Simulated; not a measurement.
Energy ranking of Ta₂Sn₃ structures

Computed with an electronic-structure code, DFT PBE, scalar-relativistic, plane waves, PAW. Settings: cutoff 420 eV, Γ-centred meshes spaced at most about 0.3 Å⁻¹, and about 0.25 Å⁻¹ or finer for metals (2π included), Gaussian smearing. No spin polarisation.

The zero of energy is the elements' standard structures at the same level; no fitted shifts are applied. The references include grey tin.

All energies are static (0 K, no zero-point motion). Larger cells and other orderings weren't all tried, so the list isn't exhaustive. The k mesh leaves some 4 meV/atom of noise in the energy of each metallic cell. These runs have no spin–orbit coupling, which can matter for Ta.

Invented guesses were relaxed alike, and ends that match in structure were merged. ΔE counts from the first row. Coordination counts all near atoms (those within 1.25 times the shortest distance at each site; a plus sign parts nearer from farther groups; a slash parts the counts of unlike sites). The ends were matched against large subsets of the Crystallography Open Database and the Materials Project, so a missing match doesn't prove that a structure is unreported.

```csv
#,reached from,type and space group,atoms,Å³/atom,coordination,ΔE (meV/atom),gap on mesh (eV),in databases
1,a cell proposed by chemical analogy,P-3m1 (No. 164),5,23.8,"Ta 11, Sn 6/8",0,0.00,no match
2,a cell proposed by chemical analogy,P4/mbm (No. 127),10,21.9,"Ta 9, Sn 6+5/4+8",66,0.00,no match
3,a cell proposed by chemical analogy,I4/mmm (No. 139),5,20.9,"Ta 9+5, Sn 10+4/14",70,0.00,no match
```

The lowest: Space group P-3m1 (No. 164), trigonal, a = 4.895 Å, c = 5.733 Å. Ta is surrounded by 5 Sn at 2.79–2.94 Å, 3 Ta at 3.03 Å and 3 Sn at 3.30 Å; Sn on a site of symmetry -3m has 6 Ta at 2.88 Å and 6 Sn at 3.61 Å; Sn on a site of symmetry 3m is surrounded by 2 Ta at 2.79–2.94 Å, 3 Sn at 3.08 Å, 3 Ta at 3.30 Å and 3 Sn at 3.61 Å. Its energy over the elements is +0.14 eV/atom. It can't be a ground state, since the elements alone are lower. An observed structure of this formula, if there is one, may be missing.

```
Ta Sn
1.0
     4.89455    0.00000    0.00000
    -2.44728    4.23881    0.00000
     0.00000    0.00000    5.73345
Ta Sn
2 3
Direct
  0.66667 0.33333 0.90563
  0.33333 0.66667 0.09437
  0.00000 0.00000 0.00000
  0.66667 0.33333 0.39278
  0.33333 0.66667 0.60722
```

The second: Space group P4/mbm (No. 127), tetragonal, a = 7.435 Å, c = 3.956 Å. Ta is surrounded by 8 Sn at 2.87–2.95 Å and 1 Ta at 2.94 Å; Sn on a site of symmetry m2m is surrounded by 6 Ta at 2.93–2.95 Å and 5 Sn at 3.26–3.44 Å; Sn on a site of symmetry 4/m is surrounded by 4 Ta at 2.87 Å and 8 Sn at 3.44 Å. Counting all near atoms, the first has Ta 11, Sn 6/8 and the second has Ta 9, Sn 6+5/4+8. Cells relaxed within their symmetry can be saddle points. Some types were kept out of the candidates beforehand, so the set may lack a known form.
